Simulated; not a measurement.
**H on Co(0001): change of the work function**

Aim: the work function of Co(0001) at several coverages of H (fcc site), and the dipole that each adsorbate carries.

Program: an electronic-structure code. Level of theory: plane-wave DFT, PBE, built-in PAW. Results are calculated unless marked as measured.

## Step 1: Set-up

The cell holds 4 atoms: 4 Co. Cell: a = 2.510 Å, b = 2.510 Å, c = 24.107 Å, α = 90.0°, β = 90.0°, γ = 60.0°. Vacuum lies along c.

## Step 2: The clean slab

The bare slab comes first, as the zero from which every change is counted. The two lowest layers are held at bulk places and the upper ones relax. The dipole correction removes the false field that a one-sided slab makes across the periodic vacuum, so each face gets a flat vacuum level of its own.

Contents of input.yaml:

```yaml
crystal:
  lattice:
    - [2.51, 0.0, 0.0]
    - [1.255, 2.1737237635, 0.0]
    - [0.0, 0.0, 24.10683]
  atoms:
    - { symbol: Co, position: [0.6666666667, 0.6666666667, 0.3733381784], spin: 1.7 }
    - { symbol: Co, position: [0.0, 0.0, 0.4577793928], spin: 1.7 }
    - { symbol: Co, position: [0.6666666667, 0.6666666667, 0.5422206072], spin: 1.7 }
    - { symbol: Co, position: [0.0, 0.0, 0.6266618216], spin: 1.7 }
magnetization:
  spin_polarized: true
kpoints:
  mp_grid: { grid: [12, 12, 1] }
hamiltonian:
  xc: pbe
scf:
  occupations: { method: fermi_dirac, width: 0.1 }
  convergence: { dr2_threshold: 1.0e-08 }
efield:
  axis: 3
  dipole_correction: true
  ramp_position: 0.97
  ramp_width: 0.06
relax:
  f_tol: 0.02
  max_steps: 60
  constraints: [{ sites: [0, 1] }]
output:
  write_potential: true
  write_density: true
  volumetric_format: npy
```

Started as:

```console
$ dft run input.yaml --threads 4 --pin off --max-ram 16384MiB --backend cpu --events-out ev --progress --plain --runs-dir out
```

Numbers of over 12 decimals in the logs are rounded to 6 here.

What it wrote:

```text
Engine: dft, aarch64-unknown-linux-gnu
Pseudopotentials: kind: paw
Pseudopotential: Co, paw, valence charge 17, recommended cutoff 420 eV (normal), Co.paw
Functional definition: PBE
  parameter kappa = 0.804
  parameter beta = 0.066725
  exchange = pbe_x(kappa = kappa, mu = beta*pi^2/3)
  correlation = pbe_c(beta = beta)
Crystal: 4 atoms, lattice volume = 131.528 Å³
Basis set: ecut = 420 eV, 2559 PW (Γ), exchange–correlation on 36×36×324 points (8 copies of the dense FFT grid, shifted against one another)
Bands: 45, of which v1, the nominal top of the filled ones, is band 34 counted from 1 (33 counted from 0)
Symmetry: 6 space group operations
k-points: 19 of 144 (time reversal used)
Non-local potential: Co, projectors of the file, l = 0: 3, l = 1: 2, l = 2: 3, l = 3: 1
PAW form: soft (Blöchl's): semilocal exchange-correlation on the pseudo side does not see the compensation charge
PAW one-centre angular grid: Co, 590 points (default); XC on 64 Gauss nodes
Initial density: superposition of atomic densities (neutral atoms: chi_scale 0, normalization atom)
Starting moments: Σ|m| = 6.8 μB on 4 of 4 sites
Initial wavefunctions: pseudopotential atomic-orbital guess
Functional: x = pbe(κ = 0.804, μ = 0.219515), c = pbe(β = 0.066725)
SCF iter   1: F=—  HF=-20501.283179 eV  |F-HF|=—  |Δ(HF+E_count)|=         —  Δρ=4.96e-2 (↑1.05e-2 ↓4.96e-2)  dr2=5.44e0  dr2_m=7.36e-1  M=6.870 μB ∫|m|=7.076 μB  β_m=1.00  ethr=3.10e-3  p=0.000 e·Å  D=5.04e-13 V/Å  ΔV_dip=-0.00 eV  dr2_dipole=7.60e-14  V_vac-E_F(+/−)=7.43/7.43 eV  ⟨swp⟩=11.6  Hψ=9064  notcnv=0  defer=12
Mixer restart at iter 1: flushing history
efield: sawtooth ramp at fractional position 0.9700 (set: `efield.ramp_position`, or a place that a band, a saddle search or an elastic batch's reference lends), width 0.0600; the density the first Hamiltonian is built on has a dipole p = 0.000 e·Å; the dipole correction subtracts the counter field D = 5.04e-13 V/Å, which shifts the + side's vacuum level by -0.00 eV against the − side's; the planar-averaged density in the ramp window peaks in size at 9.3e-6 e/Å³
preconditioner: auto → LDOS  [metal: Δε(μ)=0.017 eV  Ē_g=6.887 eV  σ=0.100 eV  W_gap=0.04  n_scr=18 (ndim 8)  ℏωp=19.4 eV  f_vac=0.597  D(μ)=4.76/eV (n_scr^D=18)]
spin=Collinear: LDOS preconditioning applied to the charge; magnetization (m = ρ↑ − ρ↓) channel mixes plain (no charge-response kernel on spin).
SCF iter   2: F=—  HF=-20500.677815 eV  |F-HF|=—  |Δ(HF+E_count)|=   6.05e-1  Δρ=1.21e-2 (↑1.21e-2 ↓7.84e-3)  dr2=4.83e-1  dr2_m=7.43e-2  M=6.898 μB ∫|m|=7.367 μB  β_m=0.34  ethr=3.10e-3  p=-0.000 e·Å  D=-2.46e-5 V/Å  ΔV_dip=0.00 eV  dr2_dipole=1.91e-7  V_vac-E_F(+/−)=6.53/6.53 eV  ⟨swp⟩=2.7  Hψ=3071  notcnv=0  defer=51
density mixer auto → msr1: a metal under ldos (density of states about μ 3.22 of a free-electron gas's, 18 screened modes)
SCF iter   3: F=—  HF=-20501.994778 eV  |F-HF|=—  |Δ(HF+E_count)|=    1.32e0  Δρ=4.76e-3 (↑4.76e-3 ↓4.65e-3)  dr2=9.37e-2  dr2_m=1.60e-2  M=6.919 μB ∫|m|=7.458 μB  β_m=0.48  ethr=7.10e-4  p=-0.000 e·Å  D=-4.95e-6 V/Å  ΔV_dip=0.00 eV  dr2_dipole=8.08e-8  V_vac-E_F(+/−)=5.92/5.92 eV  ⟨swp⟩=2.9  Hψ=2992  notcnv=0  defer=51
SCF iter   4: F=—  HF=-20502.978219 eV  |F-HF|=—  |Δ(HF+E_count)|=         —  Δρ=5.17e-3 (↑5.17e-3 ↓2.79e-3)  dr2=4.72e-2  dr2_m=7.71e-3  M=6.980 μB ∫|m|=7.615 μB  β_m=0.48  ethr=1.38e-4  p=0.000 e·Å  D=9.95e-7 V/Å  ΔV_dip=-0.00 eV  dr2_dipole=3.71e-8  V_vac-E_F(+/−)=5.27/5.27 eV  ⟨swp⟩=3.2  Hψ=3763  notcnv=0  defer=53
SCF iter   5: F=—  HF=-20503.130186 eV  |F-HF|=—  |Δ(HF+E_count)|=   1.52e-1  Δρ=2.48e-3 (↑1.51e-3 ↓2.48e-3)  dr2=1.24e-2  dr2_m=1.57e-3  M=6.908 μB ∫|m|=7.565 μB  β_m=0.64  ethr=6.94e-5  p=0.000 e·Å  D=1.26e-6 V/Å  ΔV_dip=-0.00 eV  dr2_dipole=5.40e-10  V_vac-E_F(+/−)=5.11/5.11 eV  ⟨swp⟩=2.2  Hψ=3111  notcnv=0  defer=53
SCF iter   6: F=—  HF=-20503.154936 eV  |F-HF|=—  |Δ(HF+E_count)|=   2.48e-2  Δρ=1.15e-3 (↑8.50e-4 ↓1.15e-3)  dr2=3.50e-3  dr2_m=1.52e-4  M=6.880 μB ∫|m|=7.545 μB  β_m=0.80  ethr=1.83e-5  p=0.000 e·Å  D=2.96e-6 V/Å  ΔV_dip=-0.00 eV  dr2_dipole=7.02e-9  V_vac-E_F(+/−)=5.04/5.04 eV  ⟨swp⟩=2.1  Hψ=2807  notcnv=0  defer=53
SCF iter   7: F=—  HF=-20503.158756 eV  |F-HF|=—  |Δ(HF+E_count)|=   3.82e-3  Δρ=5.96e-4 (↑5.02e-4 ↓5.96e-4)  dr2=1.25e-3  dr2_m=2.25e-5  M=6.862 μB ∫|m|=7.535 μB  β_m=0.70  ethr=5.15e-6  p=-0.000 e·Å  D=-6.61e-6 V/Å  ΔV_dip=0.00 eV  dr2_dipole=4.72e-8  V_vac-E_F(+/−)=5.00/5.00 eV  ⟨swp⟩=2.4  Hψ=3309  notcnv=0  defer=55
SCF iter   8: F=—  HF=-20503.158660 eV  |F-HF|=—  |Δ(HF+E_count)|=   9.67e-5  Δρ=1.88e-4 (↑1.88e-4 ↓1.67e-4)  dr2=7.45e-5  dr2_m=6.98e-6  M=6.861 μB ∫|m|=7.536 μB  β_m=0.70  ethr=1.85e-6  p=0.000 e·Å  D=1.90e-6 V/Å  ΔV_dip=-0.00 eV  dr2_dipole=1.34e-10  V_vac-E_F(+/−)=4.99/4.99 eV  ⟨swp⟩=2.4  Hψ=3092  notcnv=0  defer=56
SCF iter   9: F=—  HF=-20503.158672 eV  |F-HF|=—  |Δ(HF+E_count)|=   1.27e-5  Δρ=6.53e-5 (↑3.95e-5 ↓6.53e-5)  dr2=5.92e-6  dr2_m=2.71e-6  M=6.858 μB ∫|m|=7.537 μB  β_m=0.79  ethr=1.10e-7  p=-0.000 e·Å  D=-1.03e-6 V/Å  ΔV_dip=0.00 eV  dr2_dipole=6.64e-10  V_vac-E_F(+/−)=4.98/4.98 eV  ⟨swp⟩=2.6  Hψ=2918  notcnv=0  defer=56
SCF iter  10: F=—  HF=-20503.158675 eV  |F-HF|=—  |Δ(HF+E_count)|=   2.25e-6  Δρ=3.81e-5 (↑3.81e-5 ↓2.00e-5)  dr2=3.10e-6  dr2_m=1.73e-7  M=6.858 μB ∫|m|=7.537 μB  β_m=0.68  ethr=8.70e-9  p=0.000 e·Å  D=2.53e-6 V/Å  ΔV_dip=-0.00 eV  dr2_dipole=6.52e-9  V_vac-E_F(+/−)=4.98/4.98 eV  ⟨swp⟩=2.4  Hψ=2802  notcnv=0  defer=56
SCF iter  11: F=—  HF=-20503.158675 eV  |F-HF|=—  |Δ(HF+E_count)|=   4.99e-7  Δρ=1.15e-5 (↑6.30e-6 ↓1.15e-5)  dr2=2.57e-7  dr2_m=6.68e-8  M=6.857 μB ∫|m|=7.537 μB  β_m=0.59  ethr=4.56e-9  p=-0.000 e·Å  D=-2.92e-6 V/Å  ΔV_dip=0.00 eV  dr2_dipole=1.05e-8  V_vac-E_F(+/−)=4.98/4.98 eV  ⟨swp⟩=2.3  Hψ=2799  notcnv=0  defer=56
SCF iter  12: F=—  HF=-20503.158675 eV  |F-HF|=—  |Δ(HF+E_count)|=   9.92e-8  Δρ=6.32e-6 (↑3.05e-6 ↓6.32e-6)  dr2=3.02e-8  dr2_m=2.20e-8  M=6.857 μB ∫|m|=7.537 μB  β_m=0.79  ethr=3.77e-10  p=0.000 e·Å  D=3.20e-7 V/Å  ΔV_dip=-0.00 eV  dr2_dipole=3.18e-10  V_vac-E_F(+/−)=4.98/4.98 eV  ⟨swp⟩=2.3  Hψ=2603  notcnv=0  defer=56
SCF iter  13: F=—  HF=-20503.158675 eV  |F-HF|=—  |Δ(HF+E_count)|=   8.18e-8  Δρ=3.67e-6 (↑3.67e-6 ↓3.22e-6)  dr2=5.56e-8  dr2_m=3.61e-9  M=6.857 μB ∫|m|=7.538 μB  β_m=0.63  ethr=4.44e-11  p=-0.000 e·Å  D=-2.64e-6 V/Å  ΔV_dip=0.00 eV  dr2_dipole=1.05e-8  V_vac-E_F(+/−)=4.98/4.98 eV  ⟨swp⟩=3.1  Hψ=3572  notcnv=0  defer=56
[...]
preconditioner: auto → LDOS  [metal: Δε(μ)=0.011 eV  Ē_g=6.720 eV  σ=0.100 eV  W_gap=0.03  n_scr=12 (ndim 8)  ℏωp=19.4 eV  f_vac=0.612  D(μ)=3.74/eV (n_scr^D=16)]
spin=Collinear: LDOS preconditioning applied to the charge; magnetization (m = ρ↑ − ρ↓) channel mixes plain (no charge-response kernel on spin).
SCF iter   2: F=—  HF=-20503.182460 eV  |F-HF|=—  |Δ(HF+E_count)|=   7.32e-5  Δρ=1.30e-4 (↑1.30e-4 ↓1.25e-4)  dr2=3.26e-4  dr2_m=1.49e-6  M=6.834 μB ∫|m|=7.500 μB  β_m=0.31  ethr=1.52e-6  p=0.002 e·Å  D=2.56e-3 V/Å  ΔV_dip=-0.06 eV  dr2_dipole=1.26e-4  V_vac-E_F(+/−)=4.93/4.99 eV  ⟨swp⟩=2.1  Hψ=2531  notcnv=0  defer=64
density mixer auto → msr1: a metal under ldos (density of states about μ 2.82 of a free-electron gas's, 18 screened modes)
SCF iter   3: F=—  HF=-20503.182459 eV  |F-HF|=—  |Δ(HF+E_count)|=   8.50e-7  Δρ=1.31e-4 (↑1.31e-4 ↓6.94e-5)  dr2=8.47e-5  dr2_m=6.26e-6  M=6.834 μB ∫|m|=7.500 μB  β_m=0.44  ethr=4.80e-7  p=0.002 e·Å  D=2.44e-3 V/Å  ΔV_dip=-0.06 eV  dr2_dipole=2.76e-5  V_vac-E_F(+/−)=4.93/4.99 eV  ⟨swp⟩=1.6  Hψ=1860  notcnv=0  defer=64
SCF iter   4: F=—  HF=-20503.182475 eV  |F-HF|=—  |Δ(HF+E_count)|=   1.58e-5  Δρ=5.99e-5 (↑5.16e-5 ↓5.99e-5)  dr2=2.33e-5  dr2_m=2.73e-6  M=6.835 μB ∫|m|=7.501 μB  β_m=0.50  ethr=1.25e-7  p=0.002 e·Å  D=2.49e-3 V/Å  ΔV_dip=-0.06 eV  dr2_dipole=6.52e-6  V_vac-E_F(+/−)=4.93/4.99 eV  ⟨swp⟩=1.8  Hψ=2028  notcnv=0  defer=64
SCF iter   5: F=—  HF=-20503.182484 eV  |F-HF|=—  |Δ(HF+E_count)|=   8.92e-6  Δρ=5.33e-5 (↑5.33e-5 ↓3.33e-5)  dr2=7.94e-7  dr2_m=2.12e-6  M=6.836 μB ∫|m|=7.501 μB  β_m=0.64  ethr=3.43e-8  p=0.002 e·Å  D=2.54e-3 V/Å  ΔV_dip=-0.06 eV  dr2_dipole=1.53e-7  V_vac-E_F(+/−)=4.93/4.99 eV  ⟨swp⟩=2.0  Hψ=2388  notcnv=0  defer=64
SCF iter   6: F=—  HF=-20503.182487 eV  |F-HF|=—  |Δ(HF+E_count)|=   3.68e-6  Δρ=2.43e-5 (↑2.43e-5 ↓7.20e-6)  dr2=7.26e-7  dr2_m=1.90e-7  M=6.836 μB ∫|m|=7.502 μB  β_m=0.65  ethr=1.17e-9  p=0.002 e·Å  D=2.57e-3 V/Å  ΔV_dip=-0.06 eV  dr2_dipole=2.85e-8  V_vac-E_F(+/−)=4.93/4.99 eV  ⟨swp⟩=3.0  Hψ=3460  notcnv=0  defer=64
SCF iter   7: F=—  HF=-20503.182487 eV  |F-HF|=—  |Δ(HF+E_count)|=   1.20e-7  Δρ=9.47e-6 (↑8.53e-6 ↓9.47e-6)  dr2=4.06e-7  dr2_m=2.69e-8  M=6.836 μB ∫|m|=7.502 μB  β_m=0.57  ethr=1.07e-9  p=0.002 e·Å  D=2.57e-3 V/Å  ΔV_dip=-0.06 eV  dr2_dipole=7.01e-8  V_vac-E_F(+/−)=4.93/4.99 eV  ⟨swp⟩=2.0  Hψ=2983  notcnv=0  defer=64
SCF iter   8: F=—  HF=-20503.182487 eV  |F-HF|=—  |Δ(HF+E_count)|=   3.93e-8  Δρ=3.66e-6 (↑3.66e-6 ↓2.36e-6)  dr2=1.56e-8  dr2_m=9.72e-9  M=6.836 μB ∫|m|=7.502 μB  β_m=0.70  ethr=5.98e-10  p=0.002 e·Å  D=2.57e-3 V/Å  ΔV_dip=-0.06 eV  dr2_dipole=9.26e-10  V_vac-E_F(+/−)=4.93/4.99 eV  ⟨swp⟩=2.4  Hψ=2822  notcnv=0  defer=64
SCF iter   9: F=—  HF=-20503.182487 eV  |F-HF|=—  |Δ(HF+E_count)|=   4.02e-8  Δρ=1.38e-6 (↑1.31e-6 ↓1.38e-6)  dr2=4.05e-9  dr2_m=1.03e-9  M=6.836 μB ∫|m|=7.502 μB  β_m=0.65  ethr=2.29e-11  p=0.002 e·Å  D=2.57e-3 V/Å  ΔV_dip=-0.06 eV  dr2_dipole=1.24e-10  V_vac-E_F(+/−)=4.93/4.99 eV  ⟨swp⟩=2.9  Hψ=3103  notcnv=0  defer=64
SCF iter  10: F=—  HF=-20503.182487 eV  |F-HF|=—  |Δ(HF+E_count)|=   7.15e-9  Δρ=1.36e-6 (↑8.76e-7 ↓1.36e-6)  dr2=1.38e-8  dr2_m=3.67e-10  M=6.836 μB ∫|m|=7.502 μB  β_m=0.67  ethr=5.95e-12  p=0.002 e·Å  D=2.57e-3 V/Å  ΔV_dip=-0.06 eV  dr2_dipole=3.99e-9  V_vac-E_F(+/−)=4.93/4.99 eV  ⟨swp⟩=2.8  Hψ=3549  notcnv=0  defer=64
SCF iter  11: F=-20503.182487 eV  HF=-20503.182487 eV  |F-HF|=5.66e-9  |Δ(HF+E_count)|=   2.50e-9  Δρ=9.06e-7 (↑3.90e-7 ↓9.06e-7)  dr2=5.46e-9  dr2_m=1.59e-10  M=6.836 μB ∫|m|=7.502 μB  ethr=5.95e-12  p=0.002 e·Å  D=2.57e-3 V/Å  ΔV_dip=-0.06 eV  dr2_dipole=1.25e-9  V_vac-E_F(+/−)=4.93/4.99 eV  ⟨swp⟩=7.0  Hψ=9523  notcnv=0
SCF 4 converged in 11 iterations: F = -20503.182487 eV  dr2 = 5.46e-9
relax step   4: F+E_penalty+E_count = -20503.18248729 eV  Δ(F+E_penalty+E_count) = -2.576e-4 eV  max|allowed force component| = 6.583e-3 eV/Å  Δτ_max = 0.0084 Å  (11 SCF iters, accepted)
NSCF: frozen V_eff on 19 k-points
the band table was solved once a step of the walk had ended and its energy, with any forces and stress, was formed, with the checks that follow a solve (9220 applications of the Hamiltonian). They found nothing against the state; the energy, forces and stress were not computed again (output.eigenvalues in the input reference)
WARN: The output density's exchange-correlation potential varies sharply where the density is thin. Do not read a vacuum level from v_tot or v_xc, or from such a field of the output density. On a cell that repeats whose density bears no net charge and no dipole along the vacuum's axis use v_es (v_loc + v_h of the components); under efield.dipole_correction with no amplitude use v_es + v_field, which holds any externa [...]
SCF converged after 11 iterations
Magnetization: 6.8365 μB (37.4182 up, 30.5818 down)
Absolute magnetization: 7.5041 μB (∫|ρ↑−ρ↓|, with the PAW one-centre terms)
Spin contamination: 0.1418 ħ² per cell (⟨S²⟩ above its minimum at these occupations)
Per-site moments (μB) at R_I (Å): [(1.819632, 1.030734), (1.757749, 1.030734), (1.742028, 1.000659), (1.792705, 1.000659)]
Free energy (F): -20503.182487 eV
Harris-Foulkes:  -20503.182487 eV  (|F-HF|=5.66e-9)
Internal energy: -20503.052780 eV  (E = F + TS)
E sigma→0 (E₀):  -20503.117634 eV
Entropy (-TS):   -0.129708 eV (-32.427 meV/atom)
Fermi energy:    2.954768 eV
Dipole field:    D = 0.002625 V/Å  (p = 0.001908 e·Å, saw-weighted, corrected)
Work function:   Φ+ = 4.9253 eV   Φ− = 4.9886 eV
Levels:          The Fermi level and band energies are counted from a zero that moves with the ramp; work functions are not
--- Per-component energies (eV) ---
  E_band       = -2041.790055
  E_kinetic    = 1808.861185
  E_local      = -151342.755737  (includes V_loc(G=0)·N_el)
  E_nonlocal   = 1821.381806
  E_hartree    = 74222.803724
  E_xc         = -632.279268
  E_vxc        = -815.577379  (∫ρ·V_xc dr)
  E_paw        = -6063.646031  (= ΣΔE_a)
  E_vpaw       = -1959.317991  (= ΣTr[D̂ρ^β])
  E_aug_tail   = 0.000301  (compensation charges beyond the density's cutoff)
  E_efield     = 0.000003  (sawtooth field / dipole correction)
  E_vefield    = 0.003155  (∫n·V_field dr)
  E_ewald      = 59682.581237
  E_smearing   = -0.129708  (= −TS)
  E_closure    = -0.000000  (closes the sum)
  Σ components = -20503.182487   (vs F -20503.182487, Δ=0.00e0)
--- Forces (eV/Å), atoms counted from 1 ---
  atom   1  Co     0.00000000     0.00000000     0.50233155
  atom   2  Co    -0.00000000     0.00000000    -0.49985221
  atom   3  Co     0.00000000    -0.00000000     0.00408906
  atom   4  Co     0.00000000    -0.00000000    -0.00658278
  max |Σ_I F_I| component: 1.44e-5 eV/Å
--- Band table (eV; the first three rows and the last of 38) ---
  k-point 0 ↑: bands = [... 30 lower, 0.6027, 1.1317, 1.1317, 1.5257, 1.5257, 1.8851, 1.8851, 2.0257, ... 7 higher]
  k-point 1 ↑: bands = [... 30 lower, 0.6932, 1.0395, 1.1017, 1.3850, 1.5039, 1.5354, 1.7908, 1.8846, ... 7 higher]
  k-point 2 ↑: bands = [... 30 lower, 0.8036, 0.9408, 1.0332, 1.1441, 1.4384, 1.4726, 1.8810, 2.0831, ... 7 higher]
  k-point 18 ↓: bands = [... 30 lower, 3.1142, 3.7214, 3.7507, 3.8049, 3.9140, 3.9574, 8.5075, 8.8942, ... 7 higher]
--- Relaxed structure (4 steps of the walk, 4 accepted, 0 SCFs on fresh bases) ---
  F+E_penalty+E_count = -20503.18248729 eV   max|allowed force component| = 6.583e-3 eV/Å
  atoms:
    - { symbol: Co, position: [0.666667, 0.666667, 0.373338] }
    - { symbol: Co, position: [0.0, 0.0, 0.4577793928] }
    - { symbol: Co, position: [0.666667, 0.666667, 0.542627] }
    - { symbol: Co, position: [-4.10616091717155e-18, 0, 0.623327] }
```

Run time: 29 s. Hardware: 4 threads of Arm Neoverse V2, shared host; peak memory 0.53 GiB; 1.8 min of CPU time.

Step by step:

```csv
step,energy less that of the first step (eV),largest force component (eV/Å)
1,0.0000,0.4887
2,-0.0156,0.3161
3,-0.0236,0.0612
4,-0.0238,0.0066
```

Forces are held to the 6 operations that the run works with; a distortion that breaks them can't arise in this run.

The atoms that moved most (Å):

```csv
atom,dx,dy,dz,length
Co4,0.000,0.000,-0.080,0.080
Co3,0.000,0.000,0.010,0.010
```

Numbers from this step:

* energy at zero smearing: -20503.1176 eV
* total moment: 6.836 μB
* site moments: 1.820, 1.758, 1.742, 1.793 μB
* work function, upper face: 4.925 eV
* work function, lower face: 4.989 eV
* dipole along the normal: 0.001908 e·Å
* step between the vacuum levels: -0.06328 eV

Running mean over 2.03561 Å of the planar mean; the ramp of the sawtooth is left out. The electron's electrostatic potential energy less the Fermi level by z:

z (Å), electron's electrostatic potential energy less the Fermi level (eV) and a bar from the least value:
```
        3        5.0 ##############################
        4        5.0 ##############################
        5        5.0 ##############################
        6        4.9 ##############################
        7        4.2 #############################
        8       -3.5 ###############
        9      -10.3 ##
       10      -10.5 ##
       11      -10.6 ##
       12      -10.5 ##
       13      -10.6 ##
       14      -11.5 
       15      -10.4 ##
       16       -3.8 ##############
       17        4.1 ############################
       18        4.9 ##############################
       19        4.9 ##############################
       20        4.9 ##############################
       21        4.9 ##############################
```

Site moment by atom:

```csv
atom,site moment (μB)
Co1,1.82
Co2,1.76
Co3,1.74
Co4,1.79
```

The relaxation took 4 steps and lowered the energy by 0.024 eV; the largest force on the free atoms ends at 0.0066 eV/Å.

The work function of the upper face is 4.93 eV.

(Part 1 of 4 ends here.)

[Logs are printed without paths, hosts, clocks, repeated set-up lines and the standing remarks that a program may print on its own settings, such as how far it seeks lower states.]

[Hosts, paths, dates, database ids (printed as entryN), source tags and the programs' standing remarks are cut or masked in the printed files.]

[Maps of the electrostatic potential energy from the program leave out the sawtooth potential of an applied field or a dipole correction, so their vacuum need not be flat; planar profiles and work functions include it.]
